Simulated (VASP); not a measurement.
# MgS: GW band gap, scheme by scheme

MgS, Fm-3m (no. 225), 2 atoms in the cell. PBE, GW; PAW potentials S_GW, Mg_GW (PBE set).

| GW scheme | Iterations | Frequency points | Quasiparticle gap on the mesh (eV) | Gap of the starting point on the mesh (eV) | Quasiparticle gap at the zone centre (eV) | Starting gap at the zone centre (eV) | Correction of the gap between the band edges on the mesh (eV) |
|---|---|---|---|---|---|---|---|
| G0W0 low-scaling | 1 | 12 | 4.25 | 2.75 | 5.16 | 3.70 | 1.50 |
| G0W0 | 1 | 96 | 4.29 | 2.75 | 5.20 | 3.70 | 1.54 |
| evGW | 4 | 96 | 4.88 | 2.75 | 5.82 | 3.70 | 2.13 |
| QSGW | 5 | 96 | 5.23 | 2.75 | 6.18 | 3.70 | 2.48 |

Limits: the gaps are those between levels on the mesh, so a band edge that lies off it isn't seen; row 3: the gap still moves in the last iteration.

## Input of the first row

INCAR.step1:
```
  PREC = Accurate
  ENCUT = 300
  ISMEAR = 0
  SIGMA = 0.05
  LASPH = True
  LREAL = False
  GGA = PE
  ALGO = Normal
  EDIFF = 1E-8
  NELM = 150
  LWAVE = True
  LCHARG = False
  KPAR = 4
```

INCAR.step2, as INCAR.step1 but for:
```
- ALGO = Normal
- NELM = 150
+ ALGO = Exact
+ NELM = 1
+ ISTART = 1
+ NBANDS = 164
+ LOPTICS = True
```

INCAR.step3:
```
  PREC = Accurate
  ENCUT = 300
  ISMEAR = 0
  SIGMA = 0.05
  LASPH = True
  LREAL = False
  GGA = PE
  ALGO = G0W0R
  NBANDS = 164
  NBANDSGW = 8
  ENCUTGW = 160
  NOMEGA = 12
  PRECFOCK = Fast
  ISTART = 1
  LWAVE = False
  LCHARG = False
  MAXMEM = 1800
  LFOCKSTD = True
```

KPOINTS:
```
k-points
0
Gamma
  4 4 4
```

POSCAR:
```
MgS
1.0
    0.0000000000      2.6016500000      2.6016500000
    2.6016500000      0.0000000000      2.6016500000
    2.6016500000      2.6016500000      0.0000000000
S Mg
1 1
Direct
    0.5000000000      0.5000000000      0.5000000000
    0.0000000000      0.0000000000      0.0000000000
```

Commands (each step's output is kept before the next begins):
```
cat potpaw_PBE.64/S_GW/POTCAR potpaw_PBE.64/Mg_GW/POTCAR > POTCAR
cp INCAR.step1 INCAR
mpirun -np 4 vasp_std > vasp.out
cp INCAR.step2 INCAR
mpirun -np 4 vasp_std > vasp.out
cp INCAR.step3 INCAR
mpirun -np 4 vasp_std > vasp.out
```

Changes of the last row against the first:
```
(step 3)
- ALGO = G0W0R
- NBANDSGW = 8
- NOMEGA = 12
- MAXMEM = 1800
- LFOCKSTD = True
+ ALGO = QPGW
+ NBANDSGW = 14
+ NOMEGA = 96
+ NELMGW = 5
+ OMEGAMAX = 20
+ LOPTICS = True
+ LPEAD = True
+ KPAR = 4
```

VASP 6.6.1 took 97 s on 4 cores (AMD EPYC 9R45 (Zen 5)), a shared host.
